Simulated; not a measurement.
## Two states of MnSbRh

```yaml
crystal:
  lattice:
    - [-2.99630, 0.01535, 3.03382]
    - [2.98201, -0.01132, 3.01953]
    - [-0.02666, 6.26907, 0.00403]
  atoms:
    - { symbol: Sb, position: [0.02134, 0.00255, 0.98299] }
    - { symbol: Sb, position: [0.50350, 0.48587, 0.50273] }
    - { symbol: Mn, position: [0.97912, 0.49779, 0.28023] }
    - { symbol: Rh, position: [0.49916, 0.99701, 0.74057] }
    - { symbol: Rh, position: [0.97290, 0.99395, 0.48758] }
    - { symbol: Mn, position: [0.50321, 0.50937, 0.99904] }
```

Method: r2SCAN; PAW, plane waves to 500 eV, 4×4×3 (shifted by 0.5, 0.5, 0 steps) mesh, fermi-dirac occupations (width 0.1 eV), atoms fixed.

State A: Mn3 along (0.00, 1.00, 0.00), Mn6 along (0.00, -1.00, 0.00) (spinors with spin-orbit coupling). State B: Mn3 along (-0.70, 0.00, 0.71), Mn6 along (-0.70, 0.00, 0.71) (spinors with spin-orbit coupling).

Q: Compare the two self-consistent states.

A: State A is lower by 26.2 meV an atom at zero smearing; in free energy at this smearing B lies +27.0 meV an atom from A.

| state | free energy (meV/atom) | largest moment in a small sphere (μB) | net moment (μB/cell) | gap on mesh (eV) | pressure (GPa) | largest force (eV/Å) |
| --- | --- | --- | --- | --- | --- | --- |
| A | 0.0 | 3.89 | 1.29 | metal | 2.1 | 2.21 |
| B | 27.0 | 3.84 | 7.21 | metal | 1.2 | 1.66 |

Origin: a cell with a point defect, so it need not be a known compound. Caveats: the k mesh is coarse if the cell is a metal; atoms or cell far from equilibrium.

Of two timed runs behind this (inputs of 6 atoms), the shorter took 7 min of wall time and the longer 7.2 min, on 2 threads (processor not recorded). The program was a development build.
